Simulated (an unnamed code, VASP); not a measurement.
# ZnSe (ZnSe(110), zinc blende): VASP beside the unnamed code, part 2 of 2

Aim: how closely do two programs agree when they are given the same cell, functional and k mesh? The cell is taken from a series of runs on this material, whose earlier steps may have relaxed, scaled, displaced or heated it; both programs get it as it stands.

VASP 6.6.1 and the unnamed code.

So far: The starting structure; VASP: single point, LDA.

**3. The unnamed code: single point, LDA**

Level of this step: the unnamed code beside VASP: Kohn-Sham DFT, plane waves, LDA (unnamed code).

The unnamed code runs on its default PAW (the set named soft_2) files.

The same cell, functional (in two slightly different forms), mesh and smearing now go to the unnamed code, which takes its cutoff from its data sets.

The input, input.yaml:

```yaml
crystal:
  lattice:
    - [4.0078812358, 0.0, 0.0]
    - [0.0, 5.668, 0.0]
    - [0.0, 0.0, 36.0394061788]
  atoms:
    - { symbol: Se, position: [0.5, 0.4807442513, 0.2125366617] }
    - { symbol: Zn, position: [0.0, 0.6827868903, 0.2310057663] }
    - { symbol: Se, position: [0.0, 0.0030120565, 0.2752221975] }
    - { symbol: Zn, position: [0.5, 0.2587259118, 0.2711254602] }
    - { symbol: Se, position: [0.5, 0.4976958312, 0.3300657454] }
    - { symbol: Zn, position: [0.0, 0.7527068308, 0.3319468283] }
    - { symbol: Se, position: [0.0, 0.0004066886, 0.3880417233] }
    - { symbol: Zn, position: [0.5, 0.25448263, 0.3871901157] }
    - { symbol: Se, position: [0.5, 0.5, 0.444395848] }
    - { symbol: Zn, position: [0.0, 0.75, 0.444395848] }
    - { symbol: Se, position: [0.0, 0.0, 0.5] }
    - { symbol: Zn, position: [0.5, 0.25, 0.5] }
    - { symbol: Zn, position: [0.0, 0.7524815885, 0.5562500946] }
    - { symbol: Se, position: [0.5, 0.5, 0.555604152] }
    - { symbol: Se, position: [0.0, 0.0021781593, 0.6124038708] }
    - { symbol: Zn, position: [0.5, 0.256525965, 0.6129105559] }
    - { symbol: Se, position: [0.5, 0.4988844056, 0.6701752143] }
    - { symbol: Zn, position: [0.0, 0.7538017739, 0.6684265192] }
    - { symbol: Se, position: [0.0, 0.004288737, 0.7251092217] }
    - { symbol: Zn, position: [0.5, 0.2600318109, 0.7291283096] }
    - { symbol: Se, position: [0.5, 0.4818824664, 0.7877406968] }
    - { symbol: Zn, position: [0.0, 0.6840213904, 0.7693117231] }
hamiltonian:
  xc: lda
kpoints:
  mp_grid: { grid: [8, 6, 1] }
scf:
  occupations: { method: fermi_dirac, width: 0.01 }
  convergence: { dr2_threshold: 1.0e-09 }
output:
  eigenvalues: true
  write_potential: true
  write_density: true
  volumetric_format: npy
efield:
  axis: 3
  dipole_correction: true
checkpoint:
  write: lda.run
  compress: false
  write_wavefunctions: false
```

Launch:

```console
> dft run input.yaml --threads 16 --pin off --max-ram 32768MiB --backend cpu --events-out ev --progress --plain --runs-dir out
```

Numbers of over 12 decimals in the logs are rounded to 6 here.

Log:

```text
Engine: dft, aarch64-unknown-linux-gnu
Pseudopotentials: kind: paw
Pseudopotential: Se, paw, valence charge 16, recommended cutoff 420 eV (normal), Se.paw
Pseudopotential: Zn, paw, valence charge 12, recommended cutoff 420 eV (normal), Zn.paw
Functional definition: SPW92
  exchange = slater_x
  correlation = pw_c
Crystal: 22 atoms, lattice volume = 818.695 Å³
Basis set: ecut = 420 eV, 16083 PW (Γ)
Bands: 185, of which v1, the nominal top of the filled ones, is band 154 counted from 1 (153 counted from 0)
Symmetry: 2 space group operations
Space group: Pm (ITA 6), of the structure as read, at distance tolerance 9.4e-5 Å
k-points: 20 of 48 (time reversal used)
Non-local potential: Se, projectors of the file, l = 0: 2, l = 1: 2, l = 2: 3, l = 3: 1
Non-local potential: Zn, projectors of the file, l = 0: 2, l = 1: 2, l = 2: 3, l = 3: 1
PAW form: soft (Blöchl's): semilocal exchange-correlation on the pseudo side does not see the compensation charge
PAW frozen core: Se, regenerated for the run's functional, and the local potential with it (the file was generated under x = pbe(κ = 0.804, μ = 0.219515), c = pbe(β = 0.066725))
PAW frozen core: Zn, regenerated for the run's functional, and the local potential with it (the file was generated under x = pbe(κ = 0.804, μ = 0.219515), c = pbe(β = 0.066725))
PAW one-centre angular grid: Se, 590 points (default); XC on 64 Gauss nodes
PAW one-centre angular grid: Zn, 590 points (default); XC on 64 Gauss nodes
Initial density: superposition of atomic densities (neutral atoms: chi_scale 0, normalization atom), corrected by the library's trained network
Initial wavefunctions: pseudopotential atomic-orbital guess
Functional: x = slater, c = lda
SCF iter   1: F=—  HF=-94937.418498 eV  |F-HF|=—  |Δ(HF+E_count)|=         —  Δρ=4.27e-3  dr2=1.05e-1  ethr=1.77e-3  p=0.001 e·Å  D=1.67e-4 V/Å  ΔV_dip=-0.01 eV  dr2_dipole=1.88e-5  V_vac-E_F(+/−)=5.06/5.07 eV  ⟨swp⟩=7.8  Hψ=15872  notcnv=0  defer=239
efield: sawtooth ramp at fractional position 0.9501 (placed from the atoms, in the widest stretch of the axis that holds none; the zero of the levels goes with the place), width 0.1000; the density the first Hamiltonian is built on has a dipole p = 0.001 e·Å; the dipole correction subtracts the counter field D = 1.67e-4 V/Å, which shifts the + side's vacuum level by -0.01 eV against the − side's; the planar-averaged density in the ramp window peaks in size at 2.0e-5 e/Å³
preconditioner: auto → Resta (q_TF=auto, 2.318 Å⁻¹)  ε∞=3.9  [insulator: Δε(μ)=1.175 eV  Ē_g=10.686 eV  σ=0.010 eV  W_gap=1.00  n_scr=184 (ndim 8)  ℏωp=18.3 eV  f_vac=0.393  D(μ)=0.00/eV (n_scr^D=0)  ε∞_Penn≈3.9  vacuum switching on, ρ_ref=8.3e-3 e/Å³]
SCF iter   2: F=—  HF=-94937.392061 eV  |F-HF|=—  |Δ(HF+E_count)|=   2.64e-2  Δρ=1.88e-3  dr2=2.35e-2  ethr=3.40e-5  p=0.003 e·Å  D=5.61e-4 V/Å  ΔV_dip=-0.02 eV  dr2_dipole=2.32e-7  V_vac-E_F(+/−)=5.16/5.18 eV  ⟨swp⟩=2.3  Hψ=6198  notcnv=0  defer=492
SCF iter   3: F=—  HF=-94937.389229 eV  |F-HF|=—  |Δ(HF+E_count)|=   2.83e-3  Δρ=1.31e-3  dr2=7.46e-3  ethr=7.64e-6  p=0.003 e·Å  D=6.03e-4 V/Å  ΔV_dip=-0.02 eV  dr2_dipole=6.98e-8  V_vac-E_F(+/−)=5.15/5.17 eV  ⟨swp⟩=2.5  Hψ=5120  notcnv=0  defer=492
SCF iter   4: F=—  HF=-94937.386953 eV  |F-HF|=—  |Δ(HF+E_count)|=   2.28e-3  Δρ=2.39e-4  dr2=4.34e-4  ethr=2.42e-6  p=0.003 e·Å  D=6.31e-4 V/Å  ΔV_dip=-0.02 eV  dr2_dipole=4.90e-9  V_vac-E_F(+/−)=5.17/5.19 eV  ⟨swp⟩=2.0  Hψ=5097  notcnv=0  defer=492
SCF iter   5: F=—  HF=-94937.386952 eV  |F-HF|=—  |Δ(HF+E_count)|=   1.35e-6  Δρ=7.43e-5  dr2=6.73e-5  ethr=1.41e-7  p=0.003 e·Å  D=6.43e-4 V/Å  ΔV_dip=-0.02 eV  dr2_dipole=3.49e-10  V_vac-E_F(+/−)=5.18/5.21 eV  ⟨swp⟩=2.0  Hψ=4968  notcnv=0  defer=492
SCF iter   6: F=—  HF=-94937.386972 eV  |F-HF|=—  |Δ(HF+E_count)|=   1.96e-5  Δρ=3.62e-5  dr2=1.47e-5  ethr=2.18e-8  p=0.003 e·Å  D=6.43e-4 V/Å  ΔV_dip=-0.02 eV  dr2_dipole=1.74e-11  V_vac-E_F(+/−)=5.18/5.21 eV  ⟨swp⟩=2.0  Hψ=5326  notcnv=0  defer=492
SCF iter   7: F=—  HF=-94937.387230 eV  |F-HF|=—  |Δ(HF+E_count)|=   2.58e-4  Δρ=9.10e-6  dr2=8.51e-7  ethr=4.77e-9  p=0.003 e·Å  D=6.42e-4 V/Å  ΔV_dip=-0.02 eV  dr2_dipole=8.59e-11  V_vac-E_F(+/−)=5.19/5.21 eV  ⟨swp⟩=2.0  Hψ=5588  notcnv=0  defer=492
SCF iter   8: F=—  HF=-94937.387230 eV  |F-HF|=—  |Δ(HF+E_count)|=   4.63e-7  Δρ=7.82e-6  dr2=3.11e-7  ethr=2.76e-10  p=0.003 e·Å  D=6.44e-4 V/Å  ΔV_dip=-0.02 eV  dr2_dipole=7.83e-11  V_vac-E_F(+/−)=5.19/5.21 eV  ⟨swp⟩=2.0  Hψ=5040  notcnv=0  defer=492
SCF iter   9: F=—  HF=-94937.387230 eV  |F-HF|=—  |Δ(HF+E_count)|=   1.84e-7  Δρ=2.06e-6  dr2=2.84e-8  ethr=1.01e-10  p=0.003 e·Å  D=6.43e-4 V/Å  ΔV_dip=-0.02 eV  dr2_dipole=8.59e-13  V_vac-E_F(+/−)=5.19/5.21 eV  ⟨swp⟩=2.0  Hψ=4968  notcnv=0  defer=492
[...]
SCF converged after 11 iterations
Free energy (F): -94937.387230 eV
Harris-Foulkes:  -94937.387230 eV  (|F-HF|=5.53e-10)
Internal energy: -94937.387230 eV  (E = F + TS)
E sigma→0 (E₀):  -94937.387230 eV
Fermi energy:    2.304498 eV
Dipole field:    D = 0.000642 V/Å  (p = 0.002903 e·Å, saw-weighted, corrected)
Work function:   Φ+ = 5.1869 eV   Φ− = 5.2101 eV
Levels:          The Fermi level and band energies are counted from a zero that moves with the ramp; work functions are not
--- Per-component energies (eV) ---
  E_band       = -5784.992129
  E_kinetic    = 2751.409540
  E_local      = -381828.442427  (includes V_loc(G=0)·N_el)
  E_nonlocal   = 307.074819
  E_hartree    = 188343.465947
  E_xc         = -2623.065992
  E_vxc        = -1663.176307  (∫ρ·V_xc dr)
  E_paw        = -39420.402755  (= ΣΔE_a)
  E_vpaw       = -2038.782423  (= ΣTr[D̂ρ^β])
  E_aug_tail   = -0.010338  (compensation charges beyond the density's cutoff)
  E_efield     = 0.000001  (sawtooth field / dipole correction)
  E_vefield    = 0.000041  (∫n·V_field dr)
  E_ewald      = 137491.064435
  E_core_change = 41.519540  (= ΣΔE_core)
  E_smearing   = -0.000000  (= −TS)
  E_closure    = 0.000000  (closes the sum)
  Σ components = -94937.387230   (vs F -94937.387230, Δ=0.00e0)
--- Band table (eV; the first three rows and the last of 20) ---
  k-point 0: bands = [... 150 lower, 1.5355, 1.5766, 1.6448, 1.6904, 2.9185, 3.4940, 4.0945, 4.5543, ... 27 higher]
  k-point 1: bands = [... 150 lower, 1.4061, 1.4500, 1.4824, 1.5070, 3.5940, 3.7812, 4.0925, 4.4128, ... 27 higher]
  k-point 2: bands = [... 150 lower, 1.0868, 1.1093, 1.1316, 1.1467, 4.1948, 4.2396, 4.3251, 4.4167, ... 27 higher]
  k-point 19: bands = [... 150 lower, 0.6948, 0.7132, 0.8867, 0.9057, 4.0327, 4.1940, 4.3888, 4.8269, ... 27 higher]
```

The job ended after 92 s (16 threads of Arm Neoverse N1, shared host; peak memory 10 GiB).

The column dr2 measures how far the density is from self-consistency, as an energy; F and HF (Harris–Foulkes) agree once it is small.

**4. Comparison**

Known differences besides the potentials themselves: the data sets hold 308 valence electrons in the unnamed code (on its default PAW (the set named soft_2) files) and 198 in VASP; the cutoff is 420 eV in the unnamed code and 400 eV in VASP; VASP's log shows a relativistic correction to its local exchange, the unnamed code's none. Total energies have different zeros and are not compared.

Compared:

```tsv
quantity	unnamed code	VASP	difference
gap on the k mesh (eV)	1.228	1.256	-0.028
```

A gap on the mesh is an upper bound, since the band edges may lie between its points. Where the cell holds vacuum, a pressure given here is an average over it and none of the material.

**5. Results**

- difference in gap on the k mesh (single point, LDA): -0.028 eV

What this shows: The difference in gap on the k mesh is -0.028 eV (single point, LDA), within the 0.08 eV picked in this series as the mark of a large difference. The data sets hold unlike numbers of valence electrons (308 in the unnamed code and 198 in VASP), so part of the differences may come from the potentials. Such differences can come from data sets, numerical settings and the points named under the comparisons, not from the functional's error against experiment.

[Lines on the potential files, build, host, timing and source positions are cut from VASP's logs without a mark.]

[Logs are printed without paths, hosts, clocks, repeated set-up lines and the standing remarks that a program may print on its own settings, such as how far it seeks lower states.]

[Hosts, paths, dates, database ids (printed as entryN), source tags and the programs' standing remarks are cut or masked in the printed files.]

[VASP runs that did not converge can be left out without a line of their own.]
